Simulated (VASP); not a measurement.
Wanted: the native input for a VASP 6.6.1 run.

```yaml
Task: relaxation of cell and atoms
Functional: PBE
Potentials_or_basis: VASP PAW PBE potentials, release 64 (Ca_pv, Be, B, C)
Cutoff: 900 eV
k_mesh: 7 × 7 × 4
Occupations: fermi-dirac, width 0.05 eV
Spin: no spin polarisation
Further_INCAR_settings: ALGO = Fast; EDIFF = 1e-07; IBRION = 2; EDIFFG = -0.01; NSW = 60; ISIF = 3
```

The structure of CaBeBC lies in POSCAR:

```
CaBeBC
1.0
    3.3087300000      0.0000000000      0.0000000000
   -1.6543600000      2.8654400000      0.0000000000
    0.0000000000      0.0000000000      5.1304400000
Ca Be B C
1 1 1 1
Direct
    0.3333300000      0.6666700000      0.5285500000
    0.0000000000      0.0000000000      0.9787300000
    0.6666700000      0.3333300000      0.1480200000
    0.6666700000      0.3333300000      0.8683300000
```

The cell was built by a generator and needn't be a form met in nature.

These files were run (other wordings do the same):

INCAR

```
SYSTEM = CaBeBC
ALGO = Fast ; EDIFF = 1E-7
EDIFFG = -0.01 ; ENCUT = 900
GGA = PE ; IBRION = 2
ISIF = 3 ; ISMEAR = -1
LASPH = .TRUE. ; LCHARG = .FALSE.
LREAL = .FALSE. ; LWAVE = .FALSE.
NELM = 100 ; NSW = 60
PREC = Accurate ; SIGMA = 0.05
```

KPOINTS

```
k-points
0
G
  7 7 4
  0 0 0
```

Potentials or basis: VASP PAW PBE potentials, release 64 (Ca_pv, Be, B, C).

The run is started by

```console
$ cat potpaw_PBE.64/Ca_pv/POTCAR potpaw_PBE.64/Be/POTCAR potpaw_PBE.64/B/POTCAR potpaw_PBE.64/C/POTCAR > POTCAR
$ mpirun -np 1 vasp_std > vasp.out
```

It gave:

```yaml
Relaxed_volume: 12.18 Å³/atom
Relaxed_cell: a = 3.313 Å, b = 3.313 Å, c = 5.128 Å, α = 90.00°, β = 90.00°, γ = 120.00°
Space_group_after_relaxing_to_0.05_Å: P3m1 (No. 156)
Energy_gained_by_relaxing: 0.0 meV/atom
Ionic_steps: 4
Pressure_after_relaxing: 0.0 GPa
Largest_force_after_relaxing: 0.007 eV/Å
Band_gap_on_the_k_mesh: none (metal or under the smearing width)
```

Wall time 2.1 min on 1 thread of AMD EPYC 9R45 (Zen 5), with other jobs on the host, peak memory 0.28 GiB.
